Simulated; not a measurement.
Structure: an ordered 4-atom cell of ZnCdS2 on the zincblende lattice (P-4m2), at its r2SCAN minimum. Space group P-4m2 (No. 115), tetragonal; conventional cell a = 3.957 Å, c = 5.700 Å, 22.32 Å³ an atom. Zn has 4 S at 2.35 Å; S has 2 Zn at 2.35 Å and 2 Cd at 2.53 Å; Cd has 4 S at 2.53 Å.

3 runs of a PAW code on this cell differ in the functional (and in the settings that go with it). Levels are in eV from each run's valence top; v1 is the last filled band, c1 the first empty one.

Run A, mean stress 0.0 GPa (compression positive):
```tsv
point	v5	v3	v1	c1	c2	c3
Γ	-2.13	-0.17	0.00	1.93	3.91	4.60
X	-3.52	-2.12	-0.63	4.73	5.13	6.35
M	-3.86	-2.09	-1.97	3.75	3.75	4.28
```

Run B, mean stress +1.8 GPa (compression positive):
```tsv
point	v5	v3	v1	c1	c2	c3
Γ	-2.07	-0.17	0.00	1.44	3.60	4.18
X	-3.50	-2.08	-0.62	4.23	4.61	5.94
M	-3.83	-2.04	-1.93	3.44	3.44	3.85
```

Run C, mean stress +0.8 GPa (compression positive):
```tsv
point	v5	v3	v1	c1	c2	c3
Γ	-2.21	-0.17	0.00	2.55	4.55	5.36
X	-3.75	-2.23	-0.65	5.50	5.91	7.04
M	-4.16	-2.16	-2.04	4.37	4.37	5.00
```

**Question.** Match the runs to PBE, r2SCAN, HSE06.

**Answer.** A is r2SCAN, B is PBE, C is HSE06. In order of the gap: PBE 1.44, r2SCAN 1.93, HSE06 2.55 eV. The stress vanishes for r2SCAN, which relaxed the cell.

Simulation only: spin-unpolarised, and no claim that this is the phase found in nature.

Spin-orbit coupling is left out.

The stress of a hybrid is loosely converged in these runs.

The meshes of the hybrids are coarse, so their gaps aren't converged to the digits shown.

Wall time of the runs with 4 atoms in the input: PBE band structure, 7.5 s; r2SCAN single point, 8.8 s; PBE relaxation, 24 s; r2SCAN relaxation, 32 s; HSE06 single point, 67 s. They ran on 2 threads (processor not recorded). Launch command: `dft run input.yaml --threads 2 --pin off --max-ram 2211MiB --backend cpu --events-out ev --progress --plain --runs-dir out`. The times give a sense of scale, and aren't a controlled comparison. The program was a development build.
